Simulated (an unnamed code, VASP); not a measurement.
# Ta3Si in VASP and in the unnamed code

```
CELL_PARAMETERS angstrom
2.78746 1.60934 5.17556
-2.78746 1.60934 5.17556
0.00000 -3.21868 5.17556
ATOMIC_POSITIONS crystal
Ta 0.08200 0.41530 0.74870
Ta 0.74870 0.08200 0.41530
Ta 0.41530 0.74870 0.08200
Ta 0.91800 0.58470 0.25130
Ta 0.25130 0.91800 0.58470
Ta 0.58470 0.25130 0.91800
Si 0.33330 0.33330 0.33330
Si 0.66670 0.66670 0.66670
```

Alike in both runs: task single point; functional PBE; k mesh 6 × 6 × 6; occupations gaussian, width 0.1 eV; no spin polarisation.

```csv
,VASP,unnamed code
version,VASP 6.6.1,unnamed code
potentials or method,"VASP PAW PBE potentials, release 64 (Ta_pv, Si)","scalar-relativistic, plane waves, PAW"
plane-wave cutoff (eV),520,420
valence electrons in the cell,74,86
```

|  | VASP | unnamed code | unnamed code less VASP |
| --- | --- | --- | --- |
| gap on the k mesh at the Fermi level (eV) | none | none | - |
| rms of the force components (eV/Å) | 3.054 | 3.041 | -0.0132 |

Atom by atom the forces differ by 0.014 eV/Å (rms over components). A gap of «none» marks a metal or a gap that the smearing closes. The two sets of potentials don't hold the same shells in valence.

Caveats: forces of over 1 eV/Å show positions far from the minimum, so gaps and moduli don't describe the material at rest. Spin-orbit coupling is left out, which matters for the levels of Ta.
